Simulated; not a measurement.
Theory: DFT PBE, scalar-relativistic, plane waves, PAW. Settings: cutoff 420 eV, Γ-centred meshes spaced at most about 0.3 Å⁻¹, and about 0.25 Å⁻¹ or finer for metals (2π included), Gaussian smearing. No spin polarisation.

Each guess is relaxed in cell and atoms at zero pressure, on a coarse mesh first where it starts far from rest and then on a converged one. The steps can't lower the symmetry of the start, but it can rise. Energies are static (0 K, no zero-point motion).

Two unrelaxed guesses for MgSi3N:

A.

Space group P4mm (No. 99). a = 3.783 Å, b = 3.783 Å, c = 4.793 Å, α = 90.00°, β = 90.00°, γ = 90.00°
| atom | site | symmetry | x | y | z |
| --- | --- | --- | --- | --- | --- |
| Mg | 1a | 4mm | 0.0000 | 0.0000 | 0.0000 |
| Si | 2c | 2mm. | 0.0000 | 0.5000 | 0.5000 |
| Si | 1b | 4mm | 0.5000 | 0.5000 | 0.1076 |
| N | 1b | 4mm | 0.5000 | 0.5000 | 0.6650 |

B.

Space group Pm-3m (No. 221). a = 4.245 Å, b = 4.245 Å, c = 4.245 Å, α = 90.00°, β = 90.00°, γ = 90.00°
```
atom  site  symmetry       x       y       z
  Mg    1a      m-3m  0.0000  0.0000  0.0000
  Si    3c    4/mm.m  0.0000  0.5000  0.5000
   N    1b      m-3m  0.5000  0.5000  0.5000
```

Question: Which guess leads to the lower structure, and by how much?

Answer: A ends lower, by 104 meV/atom. A: P4mm at 13.7 Å³/atom → P4mm at 14.3 Å³/atom; B: Pm-3m at 15.3 Å³/atom → Pm-3m (antiperovskite type) at 14.4 Å³/atom. Counting Mg or Si atoms around N (for each partner element, those within 1.25 times its shortest distance or 1.15 times the sum of covalent radii, where it is the nearest in units of that sum or under 1.3), the end of A has N 1 and the end of B has N 6. The end of A holds Si–Si nets (shortest 2.53 Å); in the end of B the shortest Si–Si distance is 2.94 Å. End of A. Conventional cell: a = 4.198 Å, c = 4.070 Å. Mg has 12 Si at 2.89–3.02 Å and 4 N at 3.20 Å; Si on a site of symmetry 2mm is surrounded by 2 N at 2.28 Å, 2 Si at 2.53 Å, 4 Mg at 2.89–2.95 Å and 4 Si at 2.97 Å; N is surrounded by 1 Si at 1.77 Å, 5 Si at 2.28–2.30 Å and 4 Mg at 3.20 Å; 1 more site not described. End of B. Conventional cell: a = 4.159 Å. Mg is surrounded by 12 Si at 2.94 Å; around Si lie 2 N at 2.08 Å, 4 Mg at 2.94 Å and 8 Si at 2.94 Å; N is surrounded by 6 Si at 2.08 Å.

Ends held by symmetry can be saddle points. Neither end is the lowest form computed: that has space group Pm (No. 6) and lies 0.54 eV/atom below the better end. Even the lowest of the cells shown lies +0.50 eV/atom against the elements. Some types were kept out of the candidates beforehand, so the set may lack a known form.
